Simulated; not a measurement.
## Equilibrium volume of B by functional

```yaml
crystal:
  lattice:
    - [-1.15380, 1.15380, 1.15380]
    - [1.15380, -1.15380, 1.15380]
    - [1.15380, 1.15380, -1.15380]
  atoms:
    - { symbol: B, position: [0.00000, 0.00000, 0.00000] }
```

The structure comes from a relaxation in the same program, started in the bcc type, and has space group Im-3m. Whether it is a known phase or the ground state wasn't checked.

All-electron LAPW, scalar-relativistic.

The runs use a Γ-centred 18×18×18 k mesh, Fermi–Dirac smearing of 0.08 eV, basis error target 0.25 meV/atom, no spin polarisation.

With PBE, a Birch–Murnaghan fit over five volumes gives V0 = 6.14 Å³/atom, B0 = 229.7 GPa and B0′ = 4.89. At the listed cell (6.14 Å³/atom) the functionals give these pressures:

| functional | P (GPa) |
| --- | --- |
| PBE | -0.08 |
| LDA | -8.37 |
| PBEsol | -3.07 |
| r²SCAN | -4.02 |

Task: Taking the stiffness at this cell, B = B0 + B0′P = 229.3 GPa, to hold for all functionals, estimate each one's zero-pressure volume for this shape.

Result: Murnaghan's form from the cell, V0 = V (1 − B0′P/B)^(−1/B0′), gives LDA 5.94, PBEsol 6.06, r²SCAN 6.04 Å³/atom, against 6.14 for PBE; in length, LDA -1.1 %, PBEsol -0.4 %, r²SCAN -0.5 % from PBE. Each functional's own stiffness differs, by 20 to 30 % at times, and the shifts of volume are uncertain by as much.

Task: A second r²SCAN run at V/V(cell) = 1.04 gives -11.88 GPa. Use both r²SCAN points to improve its estimate.

Result: The mean modulus over that step is −ΔP/Δln V = 200 GPa. A Murnaghan curve with the same B0′ through both points has B0 = 240 GPa and V0 = 6.04 Å³/atom, which confirms the first estimate of 6.04.

Cost: 9 timed runs behind this took 4.1 to 6.4 s of wall time each (median 5 s), on one thread of AMD EPYC 7R43 (Zen 3) or Arm Neoverse V1. Launch command: `dft run input.yaml --threads 1 --pin off --max-ram 2048MiB --backend cpu --events-out ev --progress --plain --runs-dir out`. The hosts were shared with other jobs. The program was a development build.
